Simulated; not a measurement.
Computed with DFT PBE, scalar-relativistic, plane waves, PAW. All cells share a 420 eV cutoff and Γ-centred k meshes spaced at most about 0.3 Å⁻¹ (about 0.25 or finer for metals, 2π included). No spin polarisation.

Each guess is relaxed in cell and atoms at zero pressure, on a coarse mesh first where it starts far from rest and then on a converged one. The steps can't lower the symmetry of the start, but it can rise. Energies are static (0 K, no zero-point motion).

Two unrelaxed guesses for ScSbS3:

A.

```xyz
5
Lattice="4.2805 0.0000 0.0000 -2.1402 3.7070 0.0000 0.0000 0.0000 8.9821" Properties=species:S:1:pos:R:3 pbc="T T T"
Sc    0.0000    0.0000    6.4640
Sb    0.0000    0.0000    8.4543
S     0.0000    2.4714    2.9819
S     2.1403    1.2357    2.9819
S     0.0000    0.0000    2.4749
```

B.

```xyz
5
Lattice="4.4989 0.0000 0.0000 0.0000 4.4989 0.0000 0.0000 0.0000 4.9926" Properties=species:S:1:pos:R:3 pbc="T T T"
Sc    2.2495    2.2495    1.6370
Sb    0.0000    0.0000    3.9685
S     0.0000    2.2495    3.5057
S     2.2495    0.0000    3.5057
S     0.0000    0.0000    1.0443
```

Question: Which guess leads to the lower structure, and by how much?

Answer: B ends lower, by 0.31 eV/atom. A: P6mm at 28.5 Å³/atom → P6mm at 29.5 Å³/atom; B: P4mm at 20.2 Å³/atom → P4mm at 27.9 Å³/atom. Counting S atoms around Sb and Sc (those within 1.25 times the shortest such distance or 1.15 times the sum of covalent radii, 1.27 where that leaves under three; a plus sign parts nearer from farther groups), the end of A has Sc 7, Sb 1 and the end of B has Sc 4, Sb 1+4. End of A. Conventional cell: a = 4.335 Å, c = 9.078 Å. Sc has 1 S at 2.47 Å and 6 S at 2.65 Å; around Sb lies 1 S at 2.30 Å; S on a site of symmetry 3m is surrounded by 3 S at 2.50 Å and 3 Sc at 2.65 Å; 1 more site not described. End of B. Conventional cell: a = 4.630 Å, c = 6.511 Å. Around Sc lie 4 S at 2.56 Å; Sb has 1 S at 2.45 Å and 4 S at 2.69 Å; S on a site of symmetry 2mm has 2 Sc at 2.56 Å and 2 Sb at 2.69 Å; 1 more site not described.

Ends held by symmetry can be saddle points. Neither end is the lowest form computed: that has space group Cm (No. 8) and lies 0.35 eV/atom below the better end. No dispersion correction is applied, so the spacing and binding between layers, chains or molecules are poorly described (P4mm, P6mm), and this can change margins and order among such cells. These runs have no spin–orbit coupling, which can matter for Sb. Some candidate types were left out of the draw beforehand, so a known form may be missing.
